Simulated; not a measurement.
The calculation used DFT PBE, scalar-relativistic, plane waves, PAW. All cells share a 420 eV cutoff and Γ-centred k meshes spaced at most about 0.3 Å⁻¹ (about 0.25 or finer for metals, 2π included). No spin polarisation.

These are static total energies at zero pressure.

**Question.** Order these relaxed structures of Nb5N by energy, lowest first, with the energy over the lowest of them.
A. Space group I4/m (No. 87), tetragonal, a = 6.540 Å, c = 4.555 Å. Nb on a site of symmetry 4/m is surrounded by 2 N at 2.28 Å, 4 Nb at 2.84 Å and 8 Nb at 3.11 Å; around Nb on a site of symmetry m lie 1 N at 2.12 Å and 12 Nb at 2.84–3.11 Å; N is surrounded by 4 Nb at 2.12 Å and 2 Nb at 2.28 Å.
B. Space group P-3m1 (No. 164), trigonal, a = 3.136 Å, c = 11.439 Å. Nb on a site of symmetry 3m is surrounded by 3 N at 2.18 Å and 12 Nb at 2.99–3.14 Å; Nb on a second site of symmetry 3m has 3 Nb at 2.80 Å and 9 Nb at 2.99–3.14 Å; Nb on a site of symmetry -3m has 6 Nb at 2.80 Å and 6 Nb at 3.14 Å; around N lie 6 Nb at 2.18 Å.
C. Space group P4/nmm (No. 129), tetragonal, a = 3.225 Å, c = 18.106 Å. Nb on its first site has 1 N at 2.17 Å, 4 Nb at 2.81 Å, 4 Nb at 3.00 Å and 5 Nb at 3.23–3.33 Å; Nb on its second site has 5 N at 2.20–2.29 Å, 4 Nb at 3.00 Å, 8 Nb at 3.23–3.33 Å and 1 Nb at 3.59 Å; around Nb on its third site lie 8 Nb at 2.81–2.83 Å, 4 Nb at 3.23 Å, 1 Nb at 3.41 Å and 1 Nb at 3.59 Å; N has 6 Nb at 2.17–2.29 Å; 2 more sites not described.

**Answer.** C (0 meV/atom), A (41 meV/atom), B (85 meV/atom). Counting Nb atoms around N (those within 1.25 times the shortest such distance or 1.15 times the sum of covalent radii, 1.27 where that leaves under three): C has N 6; A has N 6; B has N 6. All come from invented guesses. The lowest form computed isn't among them: it has space group I4/mmm (No. 139), 16.0 Å³/atom and lies 46 meV/atom below the best shown.

Cells relaxed within their symmetry can be saddle points. Some candidate types were left out of the draw beforehand, so a known form may be missing.
